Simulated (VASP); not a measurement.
A run of VASP 6.6.1 is set up as follows.

Contents of POSCAR:

```
SiC
1.0
    3.0785447224      0.0000000000      0.0000000000
   -1.5392723612      2.6660979363      0.0000000000
    0.0000000000      0.0000000000     28.0000000000
C Si
1 1
Direct
    0.3333333333      0.6666666667      0.4999999266
    0.6666666667      0.3333333333      0.5000000734
```

File INCAR.step1:

```
PREC = Accurate
ENCUT = 520
ISMEAR = 0
SIGMA = 0.02
LREAL = F
LASPH = T
NELM = 80
LDIPOL = T
IDIPOL = 3
DIPOL = 0.5 0.5 0.500
NBANDS = 11
GGA = PE
ALGO = Normal
EDIFF = 1E-4
LWAVE = T
LCHARG = F
```

File INCAR.step2:

```
PREC = Accurate
ENCUT = 520
EDIFF = 1E-7
ISMEAR = 0
SIGMA = 0.02
LREAL = F
LASPH = T
NELM = 80
ALGO = Normal
ISIF = 2
LWAVE = F
LCHARG = T
LDIPOL = T
IDIPOL = 3
DIPOL = 0.5 0.5 0.500
METAGGA = R2SCAN
LMIXTAU = T
LELF = T
LVHAR = T
LVACPOTAV = T
NBANDS = 11
ISTART = 1
```

The input KPOINTS:

```
regular mesh
0
Gamma
  9 9 1
```

Potentials or basis: VASP PAW PBE potentials, release 64 (C, Si).

Launch:

```bash
$ cat potpaw_PBE.64/C/POTCAR potpaw_PBE.64/Si/POTCAR > POTCAR
$ cp INCAR.step1 INCAR
$ mpirun -np 1 vasp_std > vasp.out
$ cp INCAR.step2 INCAR
$ mpirun -np 1 vasp_std > vasp.out
```

(1) What does it give for the band gap on the k mesh?

(2) Estimate the ionisation potential of the upper face.

Answers

(1) 2.90 eV, direct.

(2) 5.18 eV.

The r2SCAN single point behind this (2 atoms in its input) took 2.2 min (wall time) on one MPI rank of Intel Xeon Platinum 8488C (Sapphire Rapids). The host was shared with other jobs.
